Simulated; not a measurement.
**Structure optimisation: cobalt, omega (AlB2-type)**

The calculation used DFT, r2SCAN, plane waves (500 eV) with PAW, scalar-relativistic. (PAW data from PBE, frozen cores regenerated.)

k-point mesh 9×9×13, Fermi-Dirac smearing 0.05 eV, starting moments 1.70 ×3 μB. Cell and atoms relax.

Starting structure:

```cif
data_structure
_symmetry_space_group_name_H-M 'P 1'
_symmetry_Int_Tables_number 1
_cell_length_a 3.9701
_cell_length_b 3.9701
_cell_length_c 2.4337
_cell_angle_alpha 90.000
_cell_angle_beta 90.000
_cell_angle_gamma 120.000
_cell_volume 33.22
loop_
_atom_site_label
_atom_site_type_symbol
_atom_site_fract_x
_atom_site_fract_y
_atom_site_fract_z
_atom_site_occupancy
Co1 Co 0.00000 0.00000 0.00000 1
Co2 Co 0.33333 0.66667 0.50000 1
Co3 Co 0.66667 0.33333 0.50000 1
```

Task: What cell does the relaxation end in?

Result: P6/mmm (spin ignored) with a = 3.939 Å, c = 2.410 Å (c/a = 0.612); 10.79 Å³ per atom against 11.07 at the start (-2.5 %).

Task: How much energy does the relaxation gain?

Result: 4.5 meV per atom.

Path of the relaxation (the plane waves are chosen anew near the end, which can shift the energy a little):

| step | E − E(final) (meV/atom) | V (Å³/atom) | P (GPa) | max force (eV/Å) |
| --- | --- | --- | --- | --- |
| 0 | 4.53 | 11.074 | -5.03 | 0.000 |
| 1 | 0.86 | 10.923 | -2.39 | 0.000 |
| 2 | -0.25 | 10.790 | 0.08 | 0.000 |
| 3 | -0.25 | 10.794 | 0.00 | 0.000 |
| 4 | 0.00 | 10.794 | -0.03 | 0.000 |

Task: Which magnetic state does it end in?

Result: ferromagnetic, net 1.77 μB per atom; moments 1.93 ×2, 1.85 μB.

The r2SCAN relaxation behind this (3 atoms in its input) needed 4.8 min of wall time on one thread of Intel Xeon Platinum 8259CL (Skylake/Cascade Lake). Command: `dft run input.yaml --threads 1 --pin off --max-ram 3584MiB --backend cpu --events-out ev --progress --plain --runs-dir out`. The host was shared, so the time is rough. The program was a development build.
